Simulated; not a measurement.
The calculation used DFT PBE, scalar-relativistic, plane waves, PAW. Each cell gets a short relaxation within its symmetry: 420 eV, a coarse mesh through Γ, smearing of 0.2 eV, at most 16 steps to 0.08 eV/Å and 0.8 GPa. No spin polarisation. Energies are free energies per atom, good to about 0.1 eV/atom between metallic cells, end volumes are rough, and groups of ends are read at 0.1 Å.

Two unrelaxed guesses for CdTe6:

A.

```xyz
7
Lattice="-4.2705 4.2705 4.2294 4.2705 -4.2705 4.2294 4.2705 4.2705 -4.2294" Properties=species:S:1:pos:R:3 pbc="T T T"
Cd    0.0000    0.0000    0.0000
Te    6.0515    0.0000    0.0000
Te    2.4895    0.0000    0.0000
Te    0.0000    0.0000    6.0197
Te    0.0000    0.0000    2.4391
Te    0.0000    6.0515    0.0000
Te    0.0000    2.4895    0.0000
```

B.

```xyz
7
Lattice="2.2250 1.2846 12.7333 -2.2250 1.2846 12.7333 0.0000 -2.5692 12.7333" Properties=species:S:1:pos:R:3 pbc="T T T"
Cd    0.0000    0.0000    0.0000
Te    0.0000    0.0000   10.9137
Te    0.0000    0.0000   21.8275
Te    0.0000    0.0000    5.4588
Te    0.0000    0.0000   32.7412
Te    0.0000    0.0000   16.3725
Te    0.0000    0.0000   27.2863
```

Question: Which is lower as given, and which after relaxing?

Answer: As given, B is lower by 1.20 eV/atom. Relaxed, B is lower by 0.57 eV/atom, so the order holds. A goes from I4/mmm at 44.1 Å³/atom to Im-3m at 44.9 Å³/atom and gains 0.65 eV/atom. B goes from R-3m at 31.2 Å³/atom to R-3m at 31.8 Å³/atom and gains 0.02 eV/atom. The closest pair in A goes from Cd–Te at 2.44 Å to Te–Te at 2.69 Å. The closest pair in B goes from Te–Te at 3.15 Å to Cd–Te at 3.09 Å. At the end: counting Te atoms around Cd (those within 1.25 times the shortest such distance or 1.15 times the sum of covalent radii), A and B both have Cd 6. A holds Te–Te pairs (shortest 2.69 Å); in B the shortest Te–Te distance is 3.13 Å, near bonding range too.

These runs have no spin–orbit coupling, which can matter for Te.

Of two of the runs behind this (PBE cell relaxation; inputs of 7 atoms), the shorter took 41 s of wall time and the longer 60 s, on one thread of Intel Xeon Platinum 8375C (Ice Lake). Launch command: `dft run input.yaml --threads 1 --pin off --max-ram 2560MiB --backend cpu --events-out ev --progress --plain --runs-dir out`. The hosts were shared with other jobs. The program was a development build.
